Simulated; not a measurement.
The elements of this relaxed trial crystal are hidden behind letters.

```
lattice vectors (Å)
   3.1012    0.0000    0.0000
   0.0000    3.1012    0.0000
   0.0000    0.0000    8.5864
fractional positions
X 0.5000 0.5000 0.7833
X 0.0000 0.0000 0.5000
X 0.5000 0.5000 0.2167
Z 0.0000 0.0000 0.0000
```

These are results of DFT PBE, scalar-relativistic, plane waves, PAW, not measurements. The final run on the 4-atom cell used 420 eV, a Γ-centred 14×14×6 mesh, 0.10 eV smearing and no spin polarisation.

```
Space group                                : P4/mmm (No. 123)
Conventional cell                          : a = 3.101 Å, c = 8.586 Å
Volume per atom                            : 20.65 Å³
Density                                    : 6.07 g/cm³
Formation energy                           : −0.22 eV/atom
Gap on the 14×14×6 mesh of the 4-atom cell : 0 eV (a metal)
```

Energies are uncorrected and count from the elements' standard states at the same level.

Question: X is a d-block element of period 5 and Z is a p-block element of period 3. Which elements are they?

Answer: X = Zr, Z = Si, so the formula is Zr3Si. Density times volume gives a mean mass of 6.07 × 20.65/1.6605 = 75.5 u per atom, and this set has 75.4 u. Zr on a site of symmetry 4mm is surrounded by 4 Si at 2.88 Å, 8 Zr at 3.10–3.28 Å and 1 Zr at 3.72 Å; around Zr on a site of symmetry 4/mmm lie 12 Zr at 3.10–3.28 Å; around Si lie 8 Zr at 2.88 Å and 4 Si at 3.10 Å. Other sets within the hints have nearly the same mass, so mass alone doesn't settle it; this one was computed.

Symmetry constrained the relaxation, so the result can be a saddle point. Another cell of Zr3Si relaxed alike, in Pm-3m, lies 149 meV/atom lower, so this cell isn't the stable form at this level.

Wall-clock times with 4 atoms in the input, where recorded: PBE single point (2 runs), 5.6 to 19 s each; PBE cell relaxation (3 runs), 39 s to 3.4 min each. They ran on one thread of AMD EPYC (Zen 3). Launch command: `dft run input.yaml --threads 1 --pin off --max-ram 2560MiB --backend cpu --events-out ev --progress --plain --runs-dir out`. Each time covers all that its run computed. The hosts were shared with other jobs. The program was a development build.
